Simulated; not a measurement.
# Structure search for GeW

These are results of DFT PBE, scalar-relativistic, plane waves, PAW, not measurements. Settings: cutoff 420 eV, Γ-centred meshes spaced at most about 0.3 Å⁻¹, and about 0.25 Å⁻¹ or finer for metals (2π included), Gaussian smearing. No spin polarisation.

Energies over the elements count from the elements' standard structures at the same level, with no fitted energy shifts.

All energies are static (0 K, no zero-point motion). The comparison covers the computed candidates alone. The k mesh leaves some 4 meV/atom of noise in the energy of each metallic cell. Spin–orbit coupling, which can matter for W, is left out.

Invented guesses were relaxed alike, and ends that match in structure were merged. ΔE counts from the first row. Coordination counts Ge atoms around W (those within 1.25 times the shortest such distance or 1.15 times the sum of covalent radii, 1.27 where that leaves under three; a plus sign parts nearer from farther groups; a slash parts the counts of unlike sites). The ends were matched against large subsets of the Crystallography Open Database and the Materials Project, so a missing match doesn't prove that a structure is unreported.

```tsv
#	reached from	type and space group	atoms	Å³/atom	coordination	ΔE (meV/atom)	gap on mesh (eV)	in databases
1	a cell proposed by chemical analogy	P4/nmm (No. 129)	4	15.5	W 4+2	0	0.00	no match
2	a cell proposed by chemical analogy	FeSi (B20), P2_13 (No. 198)	8	15.7	W 7	60	0.00	no match
3	GeRh type (Pnma)	MnP, Pnma (No. 62)	8	16.4	W 6	66	0.00	no match
4	a cell proposed by chemical analogy	P4/nmm (No. 129)	8	17.0	W 1/4+1	141	0.00	no match
5	tungsten carbide type (P-6m2)	tungsten carbide, P-6m2 (No. 187)	2	16.1	W 6	151	0.00	no match
6	TeRh type (P6_3/mmc)	P6_3/mmc (No. 194)	4	16.1	W 6	175	0.00	no match
7	YbAu type (Pm-3m)	caesium chloride, Pm-3m (No. 221)	2	15.4	W 8	348	0.00	no match
8	random cell	rock salt, Fm-3m (No. 225)	2	17.1	W 6	805	0.00	no match
9	CuSn type (P6_3/mmc)	anti-nickel arsenide, P6_3/mmc (No. 194)	4	17.1	W 6	834	0.00	no match
10	ZnO type (F-43m)	zinc blende, F-43m (No. 216)	2	23.2	W 4	1555	0.00	no match
```

The lowest: Space group P4/nmm (No. 129), tetragonal, a = 3.266 Å, c = 5.830 Å. Ge is surrounded by 4 W at 2.65 Å, 4 Ge at 2.81 Å, 2 W at 2.89–2.94 Å and 4 Ge at 3.27 Å; around W lie 4 Ge at 2.65 Å, 4 W at 2.83 Å, 2 Ge at 2.89–2.94 Å and 4 W at 3.27 Å. Its energy over the elements is +0.07 eV/atom. The separate elements lie lower, so it is unstable against them. An observed structure of this formula, if there is one, may be missing.

```cif
data_structure
_symmetry_space_group_name_H-M 'P4/nmm:1'
_symmetry_Int_Tables_number 129
_cell_length_a 3.2663
_cell_length_b 3.2663
_cell_length_c 5.8300
_cell_angle_alpha 90.000
_cell_angle_beta 90.000
_cell_angle_gamma 90.000
_cell_volume 62.20
loop_
_atom_site_label
_atom_site_type_symbol
_atom_site_symmetry_multiplicity
_atom_site_Wyckoff_symbol
_atom_site_fract_x
_atom_site_fract_y
_atom_site_fract_z
_atom_site_occupancy
Ge1 Ge 2 c 0.50000 0.00000 0.36273 1
W1 W 2 c 0.50000 0.00000 0.85904 1
```

The second: Space group P2_13 (No. 198), cubic, a = 5.005 Å. Ge has 4 W at 2.51–2.64 Å, 3 W at 2.79 Å and 6 Ge at 3.09 Å; around W lie 4 Ge at 2.51–2.64 Å, 3 Ge at 2.79 Å and 6 W at 3.07 Å. Counting Ge atoms around W, the first has W 4+2 and the second has W 7. Shaken at random and relaxed again, row 7 came back. Cells without such a test can be saddle points.

```cif
data_structure
_symmetry_space_group_name_H-M 'P 1'
_symmetry_Int_Tables_number 1
_cell_length_a 5.0053
_cell_length_b 5.0053
_cell_length_c 5.0053
_cell_angle_alpha 90.000
_cell_angle_beta 90.000
_cell_angle_gamma 90.000
_cell_volume 125.39
loop_
_atom_site_label
_atom_site_type_symbol
_atom_site_fract_x
_atom_site_fract_y
_atom_site_fract_z
_atom_site_occupancy
Ge1 Ge 0.84694 0.84694 0.84694 1
Ge2 Ge 0.34695 0.65306 0.15305 1
Ge3 Ge 0.15305 0.34695 0.65306 1
Ge4 Ge 0.65306 0.15305 0.34695 1
W1 W 0.13639 0.13639 0.13639 1
W2 W 0.63638 0.36362 0.86362 1
W3 W 0.86362 0.63638 0.36362 1
W4 W 0.36362 0.86362 0.63638 1
```

Some types were kept out of the candidates beforehand, so the set may lack a known form.
